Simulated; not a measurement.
Input

```yaml
crystal:
  lattice:
    - [2.6919965271, 0.0, 0.0]
    - [0.0, 2.6919965271, 0.0]
    - [0.0, 0.0, 2.6919965271]
  atoms:
    - { symbol: Ta, position: [0.0, 0.0, 0.0] }
hamiltonian:
  xc: blyp
  pseudopotentials:
    kind: paw
    paw:
      Ta: "pseudopotentials/Ta.paw"
basis:
  ecutwfc: 420
  fft_grid_basis: typed
kpoints:
  mp_grid: { grid: [12, 12, 12], shift: [0, 0, 0] }
magnetization:
  spin_polarized: false
scf:
  occupations: { method: fermi_dirac, width: 0.1 }
relax:
  max_steps: 60
  f_tol: 0.01
  cell: {}
```

and its output:

```
Engine: dft, x86_64-unknown-linux-gnu
Pseudopotentials: kind: paw
Pseudopotential: Ta, paw, valence charge 13, recommended cutoff 420 eV (normal) 
Functional definition: BLYP
  parameter beta = 0.0042
  parameter a = 0.04918
  parameter b = 0.132
  parameter c = 0.2533
  parameter d = 0.349
  exchange = b88_x(beta = beta)
  correlation = lyp_c(a = a, b = b, c = c, d = d)
Crystal: 1 atoms, lattice volume = 19.508 Å³
Basis set: ecut = 420 eV, 389 PW (Γ), exchange–correlation on 36×36×36 points (8 copies of the dense FFT grid, shifted against one another)
Bands: 11, of which v1, the nominal top of the filled ones, is band 7 counted from 1 (6 counted from 0)
Symmetry: 48 space group operations
Space group: Pm-3m (ITA 221), of the structure as read, at distance tolerance 2.7e-5 Å
k-points: 84 of 1728
Non-local potential: Ta, projectors of the file, l = 0: 3, l = 1: 2, l = 2: 2, l = 3: 1
PAW form: soft (Blöchl's): semilocal exchange-correlation on the pseudo side does not see the compensation charge
PAW frozen core: Ta, regenerated for the run's functional, and the local potential with it (the file was generated under x = pbe(κ = 0.804, μ = 0.2195149727645171), c = pbe(β = 0.06672455060314922))
PAW one-centre angular grid: Ta, 590 points (default); XC on 64 Gauss nodes
Initial density: superposition of atomic densities (neutral atoms: chi_scale 0, normalization atom), corrected by the library's trained network
Initial wavefunctions: pseudopotential atomic-orbital guess
Functional: x = b88, c = lyp
SCF iter   1: F=—  HF=-9955.169116 eV  |F-HF|=—  |Δ(HF+E_count)|=         —  Δρ=1.12e-2  dr2=3.29e-2  ethr=1.77e-3  ⟨swp⟩=5.1  Hψ=5378  notcnv=0
SCF iter   2: F=—  HF=-9955.161661 eV  |F-HF|=—  |Δ(HF+E_count)|=   7.46e-3  Δρ=6.95e-3  dr2=1.32e-2  ethr=2.53e-4  ⟨swp⟩=1.0  Hψ=1597  notcnv=0
SCF iter   3: F=—  HF=-9955.157713 eV  |F-HF|=—  |Δ(HF+E_count)|=   3.95e-3  Δρ=6.53e-4  dr2=8.77e-5  ethr=1.01e-4  ⟨swp⟩=2.2  Hψ=1135  notcnv=0
SCF iter   4: F=—  HF=-9955.157727 eV  |F-HF|=—  |Δ(HF+E_count)|=   1.36e-5  Δρ=1.08e-4  dr2=1.11e-6  ethr=6.74e-7  ⟨swp⟩=2.1  Hψ=1149  notcnv=0
iter 5 did not close the SCF: its close was put off for the readings that it lacked (scf_convergence_deferred on its scf_iter line)
...
relax step   4: F+E_penalty+E_count = -9955.24102613 eV  Δ(F+E_penalty+E_count) = -4.158e-4 eV  max|allowed force component| = 0.000e0 eV/Å  Δτ_max = 0.0000 Å  P = -0.031 GPa  Ω = 21.444 Å³  energy of the carried Pulay correction = -4.340e-4 eV  (3 SCF iters, dr2 threshold 1.00e-7 eV, accepted)
Basis set: ecut = 420 eV, 437 PW (Γ), exchange–correlation on 40×40×40 points (8 copies of the dense FFT grid, shifted against one another)
Initial wavefunctions: pseudopotential atomic-orbital guess (no wavefunctions were taken with the density)
iter 1 solved again at ethr=9.23e-8 eV; its pass at ethr=3.10e-3 eV (dr2=1.20e-5 eV) is discarded
SCF iter   1: F=—  HF=-9955.240910 eV  |F-HF|=—  |Δ(HF+E_count)|=         —  Δρ=6.22e-4  dr2=2.37e-6  ethr=9.23e-8  ⟨swp⟩=3.0  Hψ=7738  notcnv=0
SCF iter   2: F=—  HF=-9955.241448 eV  |F-HF|=—  |Δ(HF+E_count)|=   5.38e-4  Δρ=3.10e-4  dr2=5.74e-7  ethr=1.83e-8  ⟨swp⟩=1.0  Hψ=924  notcnv=0
SCF iter   3: F=—  HF=-9955.241644 eV  |F-HF|=—  |Δ(HF+E_count)|=   1.96e-4  Δρ=5.36e-6  dr2=2.93e-9  ethr=4.41e-9  ⟨swp⟩=1.0  Hψ=935  notcnv=0
SCF iter   4: F=—  HF=-9955.241644 eV  |F-HF|=—  |Δ(HF+E_count)|=   2.88e-8  Δρ=1.01e-6  dr2=9.99e-11  ethr=2.26e-11  ⟨swp⟩=2.0  Hψ=1482  notcnv=0
SCF iter   5: F=-9955.241644 eV  HF=-9955.241644 eV  |F-HF|=2.00e-11  |Δ(HF+E_count)|=   1.04e-9  Δρ=2.34e-7  dr2=7.80e-12  ethr=1.00e-12  ⟨swp⟩=5.7  Hψ=3338  notcnv=0
SCF 5 converged in 5 iterations: F = -9955.241644 eV  dr2 = 7.80e-12
relax step   5: F+E_penalty+E_count = -9955.24164417 eV  Δ(F+E_penalty+E_count) = -6.180e-4 eV  max|allowed force component| = 0.000e0 eV/Å  Δτ_max = 0.0000 Å  P = -0.003 GPa  Ω = 21.444 Å³  stress off target by 2.68e-3 GPa  SCF on the basis re-selected at this cell (its energy is not comparable with the rows above)  (5 SCF iters)
basis re-selected at this cell: Δ(F+E_penalty+E_count) = -6.180e-4 eV, ΔP = +0.029 GPa vs the last step (what re-selecting the basis moved, of the pressure what is left beyond the Pulay correction that the steps carried, after the strain that the cell walked since its last selection, with what the two solves' SCF thresholds leave and, on support functions, any second-order correction that the steps lacked; it is no measure of the basis error at this ecutwfc). The dense FFT grid was sized anew with the basis: this SCF ran on 20×20×20 points, the steps before it on 18×18×18, so part of this shift can come from that change (see relax.cell in the input reference). This SCF's stress stands 2.68e-3 GPa from its target on what of the cell is left free (relax.cell.stress_tol is 5.00e-2 GPa) and its largest allowed force component is 0.00e0 eV/Å (relax.f_tol is 1.00e-2 eV/Å): within both
SCF converged after 5 iterations
Free energy (F): -9955.241644 eV
Harris-Foulkes:  -9955.241644 eV  (|F-HF|=2.00e-11)
Internal energy: -9955.213688 eV  (E = F + TS)
E sigma→0 (E₀):  -9955.227666 eV
Entropy (-TS):   -0.027956 eV (-27.956 meV/atom)
Fermi energy:    15.734789 eV
--- Per-component energies (eV) ---
  E_band       = -143.417055
  E_kinetic    = 364.097884
  E_local      = -696.481674  (includes V_loc(G=0)·N_el)
  E_nonlocal   = 15.498192
  E_hartree    = 241.849990
  E_xc         = -213.821926
  E_vxc        = -198.222298  (∫ρ·V_xc dr)
  E_paw        = -8423.950035  (= ΣΔE_a)
  E_vpaw       = -112.009369  (= ΣTr[D̂ρ^β])
  E_aug_tail   = 0.000162  (compensation charges beyond the density's cutoff)
  E_ewald      = -1242.640972
  E_core_change = 0.234691  (= ΣΔE_core)
  E_smearing   = -0.027956  (= −TS)
  E_closure    = 0.000000  (closes the sum)
  Σ components = -9955.241644   (vs F -9955.241644, Δ=0.00e0)
--- Forces (eV/Å), atoms counted from 1 ---
  atom   1  Ta    -0.00000000    -0.00000000    -0.00000000
  max |Σ_I F_I| component: 7.19e-33 eV/Å
--- Stress (GPa, compression-positive) ---
       -0.002680      -0.000000       0.000000
       -0.000000      -0.002680      -0.000000
        0.000000      -0.000000      -0.002680
  P = ⅓ Tr σ = -0.0027 GPa (-0.027 kbar)
--- Relaxed structure (4 steps of the walk, 4 accepted, 1 SCFs on fresh bases) ---
  F+E_penalty+E_count = -9955.24164417 eV   max|allowed force component| = 0.000e0 eV/Å   (the final SCF, on the basis selected at the relaxed cell)
  cell:  # Å, volume = 21.4439 Å³
    - [2.7782269005970326, -5.135813185032629e-34, -1.0432120532097526e-33]
    - [-3.8518598887744704e-34, 2.7782269005970326, 0.0]
    - [-1.0432120532097526e-33, 0.0, 2.7782269005970326]
  atoms:
    - { symbol: Ta, position: [0.0, 0.0, 0.0] }
```

Cost: the BLYP relaxation behind this took 2.1 s (wall time) on 2 threads of Intel Xeon Platinum 8488C (Sapphire Rapids). The host was shared, so the time is rough. The program was a development build.
